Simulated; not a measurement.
**Kick test of a cell of PdS2**

The structure comes from a generated guess, relaxed at this level; another structure or a mixture of phases may lie lower.

Theory: DFT PBE+D3(BJ), scalar-relativistic, plane waves, PAW. Cutoff 420 eV; k points 15×15×10 on the computed 3-atom cell (Γ-centred); Gaussian smearing, width 0.10 eV; no spin polarisation.

The cell below (3 atoms, space group P-6m2 (No. 187)) is relaxed within its symmetry.

```
CELL_PARAMETERS angstrom
3.58790 0.00000 0.00000
-1.79395 3.10722 0.00000
0.00000 0.00000 4.89803
ATOMIC_POSITIONS crystal
Pd 0.00000 0.00000 0.50000
S 0.66667 0.33333 0.79564
S 0.66667 0.33333 0.20436
```

For the test a repeat of it with 6 atoms (edges 3.59, 4.90, 6.21 Å) was strained at random (σ = 1.5 % a component), the atoms were moved at random (σ = 0.05 Å), and all was relaxed again on a coarse 6×4×4 mesh (in the run’s order of axes) with 0.20 eV smearing, with no symmetry imposed.

Task: What happens?

Result: It returns, within 1 meV/atom of the unmoved cell on that mesh and with the same symmetry when read at 0.1 Å (P1 at 0.01 Å, so small strains and shifts remain). So it is stable against the distortions that fit this cell and that this random move excites. Modes that don't fit the cell aren't tested.

Wall time of the runs, where recorded: PBE+D3(BJ) single point (6 atoms), 3.6 s; PBE+D3(BJ) cell relaxation (2 runs, 3 to 6 atoms), 22 to 40 s each. They ran on one thread of AMD EPYC 9R45 (Zen 5). Each time covers all that its run computed. The hosts were shared, so the times are rough. The program was a development build.
